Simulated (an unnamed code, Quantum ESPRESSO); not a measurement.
# Work function of K(100), 7 layers, part 3 of 6

Wanted: work functions and the surface dipole of K(100), 7 layers at several levels, with their cost.

Quantum ESPRESSO 7.5; plane-wave DFT, PBE, GBRV ultrasoft pseudopotentials; geometry and cross-check by the unnamed code with PAW datasets.

So far. Step 4 (Potential by pp.x): A straight line through the vacuum has a slope of 4 meV/Å; the tail of the density may enter that fit. Step 5 (Planar and running averages): Where the running mean is not flat inside, average.x's window, rounded to the grid, doesn't match the spacings there.

### Step 6. Valence density

The density shows how far the electrons spill into the vacuum.

The input, rho.in:

```
&inputpp
  prefix = 'scf'
  outdir = './out'
  filplot = 'rho.dat'
  plot_num = 0
/
```

Command:

```console
OMP_NUM_THREADS=1 mpirun -n 4 pp.x -in rho.in > rho.out
```

The log of the run:

```text
[banner, memory and clock lines left out]
Program POST-PROC v.7.5 starts

          URL

     ./out/scf.save/

     IMPORTANT: XC functional enforced from input :
     Exchange-correlation= PBE
                           (   1   4   3   4   0   0   0)
     Any further DFT definition will be discarded
     Please, verify this is what you really want

     negative rho (up, down):  2.076E-05 0.000E+00

     Calling punch_plot, plot_num =   0
     Writing data to file  rho.dat
     Message from routine chdens:
     namelist plot not found or invalid, exiting
```

Read from the output:

| Item | Value |
| --- | --- |
| electrons by integration | 63.00 e |

The valence density, planar mean oscillates, so the rows of the table below give means over windows of 2.58 Å about each position, cut where the curve ends. Its maxima inside the range that stand out by 2 % of the span (Å: e/Å³): 8.0: 0.250, 10.7: 0.253, 13.3: 0.253, 15.8: 0.252, 18.4: 0.253, 21.0: 0.253, 23.7: 0.250. Its minima: 9.4: 0.0238, 12.0: 0.0268, 14.6: 0.0248, 17.1: 0.0248, 19.7: 0.0268, 22.3: 0.0238.

Mean over planes. Valence density, planar mean against z; means over each step:

```csv
z (Å),"valence density, planar mean (e/Å³)"
1.29,5.7e-6
3.87,3.2e-4
6.45,0.0390
9.03,0.118
11.61,0.131
14.19,0.125
16.77,0.125
19.35,0.131
21.93,0.120
24.51,0.104
27.09,9.0e-4
29.67,1.9e-5
```

Valence density in the ca plane at fractional y = 0.000, with atoms of K within 0.2 Å of it. It is the smooth field of the valence electrons, not physical close to the nuclei.

Ten steps, logarithmic in the rise over the least value, from '0' (0.0 e/Å³) to '9' (3.3 e/Å³), each cell a mean:
```
99985210000125899973110001147999852000000000
78864110000114688752100000125888631000000000
45532100000012355431100000113455320000000000
12211000000001122111000000011122100000000000
11110000000000111100000000001110000000000000
00000000000000000000000000000000000000000000
00000000000000000000000000000000000000000000
00000000000000000000000000000000000000000000
01100000000000011000000000000000000000000000
11111000000001111110000000011111100000000000
33321100000011233321000000112333210000000000
67753110000013577642100000124677531000000000
99985210000125899963100001136999742000000000
99996210000126999974110001147999952000000000
```
Columns run along c (16.0 Å, from fractional 0.40 to 0.91 of the cell), rows up along a (5.2 Å). Atoms in or near the plane, at fractional coordinates: K at (0.42, 0.00), K at (0.58, 0.00), K at (0.75, 0.00).

The density integrates to 63.000 electrons, as the 63 of the input ask.

### Step 7. Projections on atomic orbitals

projwfc.x splits the states by atom and orbital; the spilling says how much the atomic basis misses.

The input, pdos.in:

```
&projwfc
  prefix = 'scf'
  outdir = './out'
  filpdos = 'pdos'
  Emin = -7.819
  Emax = 4.181
  DeltaE = 0.1
  ngauss = 0
  degauss = 0.01
/
```

Command:

```console
OMP_NUM_THREADS=1 mpirun -n 4 projwfc.x -in pdos.in > pdos.out
```

The log of the run:

```text
[banner, memory and clock lines left out]
Program PROJWFC v.7.5 starts

          URL

     ./out/scf.save/

     IMPORTANT: XC functional enforced from input :
     Exchange-correlation= PBE
                           (   1   4   3   4   0   0   0)
     Any further DFT definition will be discarded
     Please, verify this is what you really want

     negative rho (up, down):  2.076E-05 0.000E+00

     Gaussian broadening (read from input): ngauss,degauss=   0    0.010000

     Calling projwave ....
     one sub-group per band group will be used

     linear algebra parallelized on   4 procs

  Problem Sizes
  natomwfc =           56
  nx       =           28
  nbnd     =           38
  nkstot   =            6
  npwx     =         6305
  nkb      =          126

     Atomic states used for projection
     (read from pseudopotential files):

     state #   1: atom   1 (K  ), wfc  1 (l=0 m= 1)
     state #   2: atom   1 (K  ), wfc  2 (l=1 m= 1)
     state #   3: atom   1 (K  ), wfc  2 (l=1 m= 2)
     state #   4: atom   1 (K  ), wfc  2 (l=1 m= 3)
     state #   5: atom   1 (K  ), wfc  3 (l=0 m= 1)
     state #   6: atom   1 (K  ), wfc  4 (l=1 m= 1)
     state #   7: atom   1 (K  ), wfc  4 (l=1 m= 2)
     state #   8: atom   1 (K  ), wfc  4 (l=1 m= 3)
     state #   9: atom   2 (K  ), wfc  1 (l=0 m= 1)
     state #  10: atom   2 (K  ), wfc  2 (l=1 m= 1)
     state #  11: atom   2 (K  ), wfc  2 (l=1 m= 2)
     state #  12: atom   2 (K  ), wfc  2 (l=1 m= 3)
     state #  13: atom   2 (K  ), wfc  3 (l=0 m= 1)
     state #  14: atom   2 (K  ), wfc  4 (l=1 m= 1)
     state #  15: atom   2 (K  ), wfc  4 (l=1 m= 2)
     state #  16: atom   2 (K  ), wfc  4 (l=1 m= 3)
     state #  17: atom   3 (K  ), wfc  1 (l=0 m= 1)
     state #  18: atom   3 (K  ), wfc  2 (l=1 m= 1)
     state #  19: atom   3 (K  ), wfc  2 (l=1 m= 2)
     state #  20: atom   3 (K  ), wfc  2 (l=1 m= 3)
     state #  21: atom   3 (K  ), wfc  3 (l=0 m= 1)
     state #  22: atom   3 (K  ), wfc  4 (l=1 m= 1)
     state #  23: atom   3 (K  ), wfc  4 (l=1 m= 2)
     state #  24: atom   3 (K  ), wfc  4 (l=1 m= 3)
     state #  25: atom   4 (K  ), wfc  1 (l=0 m= 1)
     state #  26: atom   4 (K  ), wfc  2 (l=1 m= 1)
     state #  27: atom   4 (K  ), wfc  2 (l=1 m= 2)
     state #  28: atom   4 (K  ), wfc  2 (l=1 m= 3)
     state #  29: atom   4 (K  ), wfc  3 (l=0 m= 1)
     state #  30: atom   4 (K  ), wfc  4 (l=1 m= 1)
     state #  31: atom   4 (K  ), wfc  4 (l=1 m= 2)
     state #  32: atom   4 (K  ), wfc  4 (l=1 m= 3)
     state #  33: atom   5 (K  ), wfc  1 (l=0 m= 1)
     state #  34: atom   5 (K  ), wfc  2 (l=1 m= 1)
     state #  35: atom   5 (K  ), wfc  2 (l=1 m= 2)
     state #  36: atom   5 (K  ), wfc  2 (l=1 m= 3)
     state #  37: atom   5 (K  ), wfc  3 (l=0 m= 1)
     state #  38: atom   5 (K  ), wfc  4 (l=1 m= 1)
     state #  39: atom   5 (K  ), wfc  4 (l=1 m= 2)
     state #  40: atom   5 (K  ), wfc  4 (l=1 m= 3)
     state #  41: atom   6 (K  ), wfc  1 (l=0 m= 1)
     state #  42: atom   6 (K  ), wfc  2 (l=1 m= 1)
     state #  43: atom   6 (K  ), wfc  2 (l=1 m= 2)
     state #  44: atom   6 (K  ), wfc  2 (l=1 m= 3)
     state #  45: atom   6 (K  ), wfc  3 (l=0 m= 1)
     state #  46: atom   6 (K  ), wfc  4 (l=1 m= 1)
     state #  47: atom   6 (K  ), wfc  4 (l=1 m= 2)
     state #  48: atom   6 (K  ), wfc  4 (l=1 m= 3)
     state #  49: atom   7 (K  ), wfc  1 (l=0 m= 1)
     state #  50: atom   7 (K  ), wfc  2 (l=1 m= 1)
     state #  51: atom   7 (K  ), wfc  2 (l=1 m= 2)
     state #  52: atom   7 (K  ), wfc  2 (l=1 m= 3)
     state #  53: atom   7 (K  ), wfc  3 (l=0 m= 1)
     state #  54: atom   7 (K  ), wfc  4 (l=1 m= 1)
     state #  55: atom   7 (K  ), wfc  4 (l=1 m= 2)
     state #  56: atom   7 (K  ), wfc  4 (l=1 m= 3)

[... projections of each state ...]
Lowdin Charges:

     Atom #   1: total charge =   8.8985, s =  2.5122,
     Atom #   1: total charge =   8.8985, p =  6.3863, pz=  2.0753, px=  2.1555, py=  2.1555,
     Atom #   2: total charge =   9.0790, s =  2.4170,
     Atom #   2: total charge =   9.0790, p =  6.6621, pz=  2.2255, px=  2.2183, py=  2.2183,
     Atom #   3: total charge =   8.9942, s =  2.4127,
     Atom #   3: total charge =   8.9942, p =  6.5816, pz=  2.1630, px=  2.2093, py=  2.2093,
     Atom #   4: total charge =   8.9826, s =  2.3911,
     Atom #   4: total charge =   8.9826, p =  6.5915, pz=  2.1942, px=  2.1987, py=  2.1987,
     Atom #   5: total charge =   8.9942, s =  2.4127,
     Atom #   5: total charge =   8.9942, p =  6.5816, pz=  2.1630, px=  2.2093, py=  2.2093,
     Atom #   6: total charge =   9.0790, s =  2.4170,
     Atom #   6: total charge =   9.0790, p =  6.6621, pz=  2.2255, px=  2.2183, py=  2.2183,
     Atom #   7: total charge =   8.8985, s =  2.5122,
     Atom #   7: total charge =   8.8985, p =  6.3863, pz=  2.0753, px=  2.1555, py=  2.1555,
     Spilling Parameter:   0.0012
```

This step gave:

* spilling of the projection: 0.0012

Projected DOS an atom over height of the atomic layer and energy from the Fermi level. Columns are the atomic layers from the bottom up.

Ten even steps from '0' (0.00 states/eV) to '9' (1.32 states/eV), each cell a mean:
```
9687869
8345438
8765678
5666665
3323233
3333333
1222221
0000000
0000000
0000000
0000000
0000000
0000000
0000000
0000000
0000000
0000000
0000000
0000000
0000000
0000000
0000000
```
Columns: height of the atomic layer (Å) from 8.00 to 23.7; rows upwards: energy from the Fermi level (eV) from -8.00 to 1.000.

The atomic orbitals miss 0.1 % of the occupied states; for empty states the projections can miss much more.

### Step 8. Ground state: open boundaries by the effective screening medium

Open boundaries by another road: assume_isolated = 'esm' with bc1, the slab centred on z = 0.

The input, esm.in:

```
&control
  prefix = 'esm'
  outdir = './out'
  pseudo_dir = './pseudo'
  calculation = 'scf'
  tprnfor = .true.
/
&system
  ibrav = 0
  nat = 7
  ntyp = 1
  ecutwfc = 40
  ecutrho = 200
  occupations = 'smearing'
  smearing = 'mv'
  degauss = 0.02
  assume_isolated = 'esm'
  esm_bc = 'bc1'
/
&electrons
  conv_thr = 1e-07
  mixing_beta = 0.4
  electron_maxstep = 120
  mixing_mode = 'local-TF'
/
ATOMIC_SPECIES
  K   39.0983  k_pbe_v1.4.uspp.F.UPF
CELL_PARAMETERS angstrom
  5.23000000000000 0.00000000000000 0.00000000000000
  0.00000000000000 5.23000000000000 0.00000000000000
  0.00000000000000 0.00000000000000 31.69000000000000
ATOMIC_POSITIONS crystal
  K   -0.000000000000 -0.000000000000 -0.247636215144
  K   0.500000000000 0.500000000000 -0.162592321586
  K   0.000000000000 0.000000000000 -0.082518096627
  K   0.500000000000 0.500000000000 0.000000047873
  K   0.000000000000 0.000000000000 0.082518192373
  K   0.500000000000 0.500000000000 0.162592396496
  K   0.000000000000 -0.000000000000 0.247636215144
K_POINTS automatic
  4 4 1 0 0 0
```

Command:

```console
OMP_NUM_THREADS=1 mpirun -n 4 pw.x -nk 1 -in esm.in > esm.out
```

The log of the run:

```text
[banner, memory and clock lines left out]
Program PWSCF v.7.5 starts
[citation notice left out]

[...]
Message from routine setup:
[...]
bravais-lattice index     =            0
     lattice parameter (alat)  =       9.8833  a.u.
     unit-cell volume          =    5849.5468 (a.u.)^3
     number of atoms/cell      =            7
     number of atomic types    =            1
     number of electrons       =        63.00
     number of Kohn-Sham states=           38
     kinetic-energy cutoff     =      40.0000  Ry
     charge density cutoff     =     200.0000  Ry
     scf convergence threshold =      1.0E-07
     mixing beta               =       0.4000
     number of iterations used =            8  local-TF  mixing
     Exchange-correlation=  SLA  PW   PBX  PBC
                           (   1   4   3   4   0   0   0)

     Effective Screening Medium Method
     Boundary Conditions: Vacuum-Slab-Vacuum
     total charge in unit cell        =   0.0000
     grid points for fit at edges     =        4

[...]
PseudoPot. # 1 for K  read from file:
     ./pseudo/k_pbe_v1.4.uspp.F.UPF
     Pseudo is Ultrasoft + core correction, Zval =  9.0
     Generated by new atomic code, or converted to UPF format
     Using radial grid of  841 points,  6 beta functions with:
                l(1) =   0
                l(2) =   0
                l(3) =   1
                l(4) =   1
                l(5) =   2
                l(6) =   2
     Q(r) pseudized with  6 coefficients,  rinner =    1.500   1.500   1.500
                                                       1.500   1.500

     atomic species   valence    mass     pseudopotential
     K                 9.00    39.09830     K ( 1.00)

     16 Sym. Ops., with inversion, found

[...]
number of k points=     6  Marzari-Vanderbilt smearing, width (Ry)=  0.0200
[...]
Dense  grid:   279601 G-vectors     FFT dimensions: (  45,  45, 270)

     Smooth grid:   199829 G-vectors     FFT dimensions: (  40,  40, 243)

     Initial potential from superposition of free atoms

     starting charge      59.4761, renormalised to      63.0000

     negative rho (up, down):  2.457E-04 0.000E+00
     Starting wfcs are   56 randomized atomic wfcs

     Self-consistent Calculation

     iteration #  1     ecut=    40.00 Ry     beta= 0.40
     Davidson diagonalization with overlap
     ethr =  1.00E-02,  avg # of iterations =  2.7

     negative rho (up, down):  3.719E-03 0.000E+00

     total energy              =    -399.11527000 Ry
     estimated scf accuracy    <       1.02033070 Ry

     iteration #  2     ecut=    40.00 Ry     beta= 0.40
[...]
negative rho (up, down):  4.214E-02 0.000E+00

[...]
total energy              =    -398.61009363 Ry
     estimated scf accuracy    <       0.71755246 Ry

     iteration #  3     ecut=    40.00 Ry     beta= 0.40
[...]
negative rho (up, down):  4.339E-02 0.000E+00

[...]
total energy              =    -398.77409380 Ry
     estimated scf accuracy    <       0.06173689 Ry

     iteration #  4     ecut=    40.00 Ry     beta= 0.40
[...]
c_bands:  3 eigenvalues not converged
     c_bands:  3 eigenvalues not converged
     c_bands:  4 eigenvalues not converged
     c_bands:  2 eigenvalues not converged
[...]
negative rho (up, down):  5.826E-02 0.000E+00

[...]
total energy              =    -399.11311924 Ry
     estimated scf accuracy    <       0.33107837 Ry

     iteration #  5     ecut=    40.00 Ry     beta= 0.40
[...]
c_bands:  4 eigenvalues not converged
[...]
negative rho (up, down):  5.767E-02 0.000E+00

[...]
total energy              =    -398.94118203 Ry
     estimated scf accuracy    <       0.57204568 Ry

     iteration #  6     ecut=    40.00 Ry     beta= 0.40
[...]
c_bands:  1 eigenvalues not converged
[...]
negative rho (up, down):  5.281E-02 0.000E+00

[...]
total energy              =    -398.91562376 Ry
     estimated scf accuracy    <       0.22675356 Ry

[...]
iteration # 26     ecut=    40.00 Ry     beta= 0.40
[...]
negative rho (up, down):  1.935E-05 0.000E+00

[...]
total energy              =    -398.88419776 Ry
     estimated scf accuracy    <       0.00000137 Ry

     iteration # 27     ecut=    40.00 Ry     beta= 0.40
[...]
c_bands:  1 eigenvalues not converged
[...]
negative rho (up, down):  2.341E-05 0.000E+00

[...]
total energy              =    -398.88419532 Ry
     estimated scf accuracy    <       0.00000091 Ry

     iteration # 28     ecut=    40.00 Ry     beta= 0.40
[...]
negative rho (up, down):  2.810E-05 0.000E+00

[...]
total energy              =    -398.88419180 Ry
     estimated scf accuracy    <       0.00000024 Ry

     iteration # 29     ecut=    40.00 Ry     beta= 0.40
[...]
negative rho (up, down):  2.077E-05 0.000E+00

[...]
End of self-consistent calculation

          k = 0.0000 0.0000 0.0000 ( 24865 PWs)   bands (ev):

   -34.6895 -34.6894 -34.2815 -34.2809 -34.2807 -34.2334 -34.2333 -18.1711
   -18.1710 -18.1457 -18.1457 -18.1455 -18.1455 -17.7634 -17.7630 -17.7630
   -17.7627 -17.7595 -17.7548 -17.7548 -17.7516 -17.7516 -17.7160 -17.7025
   -17.6980 -17.6980 -17.6932 -17.6932  -4.2645  -3.9994  -3.5566  -2.9754
    -2.3312  -1.6857  -1.0881  -0.5402  -0.4778   0.2018

          k = 0.0000 0.2500 0.0000 ( 24954 PWs)   bands (ev):

   -34.6894 -34.6893 -34.2813 -34.2807 -34.2806 -34.2334 -34.2333 -18.1708
   -18.1707 -18.1515 -18.1514 -18.1452 -18.1451 -17.7738 -17.7706 -17.7632
   -17.7631 -17.7592 -17.7586 -17.7525 -17.7523 -17.7512 -17.7089 -17.7065
   -17.6997 -17.6990 -17.6971 -17.6954  -3.8744  -3.6180  -3.1900  -2.6253
    -2.0002  -1.3802  -1.2823  -1.0670  -0.7888  -0.7241

[...]
the Fermi energy is    -2.2191 ev

!    total energy              =    -398.88419767 Ry
     estimated scf accuracy    <       0.00000003 Ry
     smearing contrib. (-TS)   =      -0.00192564 Ry
     internal energy E=F+TS    =    -398.88227204 Ry

     The total energy is F=E-TS. E is the sum of the following terms:
     one-electron contribution =    5559.07757110 Ry
     hartree contribution      =   -2786.32632265 Ry
     xc contribution           =     -62.72491638 Ry
     ewald contribution        =   -3108.90860411 Ry

     convergence has been achieved in  29 iterations

     negative rho (up, down):  2.077E-05 0.000E+00

     Forces acting on atoms (cartesian axes, Ry/au):

     atom    1 type  1   force =     0.00000000    0.00000000   -0.00004131
     atom    2 type  1   force =     0.00000000    0.00000000    0.00027849
     atom    3 type  1   force =     0.00000000    0.00000000    0.00020011
     atom    4 type  1   force =     0.00000000    0.00000000    0.00000000
     atom    5 type  1   force =     0.00000000    0.00000000   -0.00020011
     atom    6 type  1   force =     0.00000000    0.00000000   -0.00027849
     atom    7 type  1   force =     0.00000000    0.00000000    0.00004131

     Total force =     0.000488     Total SCF correction =     0.000470
     SCF correction compared to forces is large: reduce conv_thr to get better values

[...]
```

Read from the output:

* free energy: -5427.0960 eV
* Fermi energy: -2.219 eV
* vacuum line at the lower end of the cell, over the Fermi level: 2.219 eV
* vacuum line at the upper end of the cell, over the Fermi level: 2.219 eV

The potential energy, planar mean oscillates, so the rows of the table below give means over windows of 2.58 Å about each position, cut where the curve ends. Its maxima inside the range that stand out by 2 % of the span (Å: eV): -6.5: 1.05, -3.9: 0.888, -1.3: 0.993, 1.3: 0.993, 3.9: 0.888, 6.5: 1.05. Its minima: -7.9: -4.95, -5.2: -4.73, -2.6: -4.65, 0.0: -4.78, 2.6: -4.65, 5.2: -4.73, 7.9: -4.95.

Electrostatic potential energy of an electron; zero at the Fermi level. Potential energy, planar mean against z; means over each step:

```csv
z (Å),"potential energy, planar mean (eV)"
-14.56,2.22
-11.98,2.19
-9.40,0.930
-6.82,-1.06
-4.24,-1.27
-1.66,-1.10
0.92,-1.13
3.50,-1.25
6.08,-1.04
8.66,-0.805
11.24,2.14
13.82,2.22
```

The vacuum levels are read from the outermost 0.7 Å of the cell on either side.

The run needed 29 iterations to bring the estimated error under 1e-07 Ry; the largest force on any atom, held or free, is 0.01 eV/Å.

The upper level is 2.219 eV against 2.216 eV from the periodic run.

[end of part 3 of 6]

[Logs are printed without paths, hosts, clocks, repeated set-up lines and the standing remarks that a program may print on its own settings, such as how far it seeks lower states.]

[Hosts, paths, dates, database ids (printed as entryN), source tags and the programs' standing remarks are cut or masked in the printed files.]

[Maps of the electrostatic potential energy from the unnamed code leave out the sawtooth potential of an applied field or a dipole correction, so their vacuum need not be flat; planar profiles and work functions include it.]
